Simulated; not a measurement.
All numbers below come from an electronic-structure code, DFT PBE, scalar-relativistic, plane waves, PAW. All cells share a 420 eV cutoff and Γ-centred k meshes spaced at most about 0.3 Å⁻¹ (about 0.25 or finer for metals, 2π included). Spin is collinear in cells that carry moments; the others ran without spin or lost their moments.

Each guess is relaxed in cell and atoms at zero pressure, on a coarse mesh first where it starts far from rest and then on a converged one. The steps can't lower the symmetry of the start, but it can rise. Energies are static (0 K, no zero-point motion).

Two unrelaxed guesses for Sc₄SiN:

A.

```
CELL_PARAMETERS angstrom
0.00000 3.57803 3.57803
3.57803 0.00000 3.57803
3.57803 3.57803 0.00000
ATOMIC_POSITIONS crystal
Sc 0.62531 0.62531 0.12408
Sc 0.62531 0.62531 0.62531
Sc 0.12408 0.62531 0.62531
Sc 0.62531 0.12408 0.62531
Si 0.00000 0.00000 0.00000
N 0.25000 0.25000 0.25000
```

B.

```
CELL_PARAMETERS angstrom
3.62059 0.00000 0.00000
0.00000 3.62059 0.00000
0.00000 0.00000 6.19763
ATOMIC_POSITIONS crystal
Sc 0.50000 0.50000 0.78722
Sc 0.50000 0.50000 0.21278
Sc 0.50000 0.00000 0.50000
Sc 0.00000 0.50000 0.50000
Si 0.50000 0.50000 0.50000
N 0.00000 0.00000 0.00000
```

**Question.** Do they relax into the same structure? If not, which is lower?

**Answer.** No. A ends lower, by 0.46 eV/atom. A: F-43m at 15.3 Å³/atom → F-43m at 19.2 Å³/atom; B: P4/mmm at 13.5 Å³/atom → P4/mmm at 31.5 Å³/atom. Counting Sc or Si atoms around N (for each partner element, those within 1.25 times its shortest distance or 1.15 times the sum of covalent radii, where it is the nearest in units of that sum or under 1.3; the shortest distance is added where it is long for a bond), the end of A has N 12 from 3.2 Å and the end of B has N 8 from 3.7 Å. End of A. Conventional cell: a = 7.718 Å. Sc is surrounded by 6 Sc at 2.71–2.75 Å, 3 Si at 3.20 Å and 3 N at 3.20 Å; around Si lie 12 Sc at 3.20 Å and 4 N at 3.34 Å; N has 12 Sc at 3.20 Å and 4 Si at 3.34 Å. End of B. Conventional cell: a = 4.864 Å, c = 7.987 Å. Sc on a site of symmetry mmm is surrounded by 2 Si at 2.43 Å and 8 Sc at 3.44–3.51 Å; Si is surrounded by 6 Sc at 2.43–2.54 Å; N has 8 Sc at 3.74 Å (long contacts); 1 more site not described.

Ends held by symmetry can be saddle points. Neither end is the lowest form computed: that has space group P4/mmm (No. 123) and lies 1.40 eV/atom below the better end. Even the lowest of the cells shown lies +0.93 eV/atom against the elements. A magnetic state wasn't ruled out in cells without spin, among them F-43m. Another magnetic order may lie lower. Some structure types and database cells were kept out of the candidates from the start, so a known form may be missing.
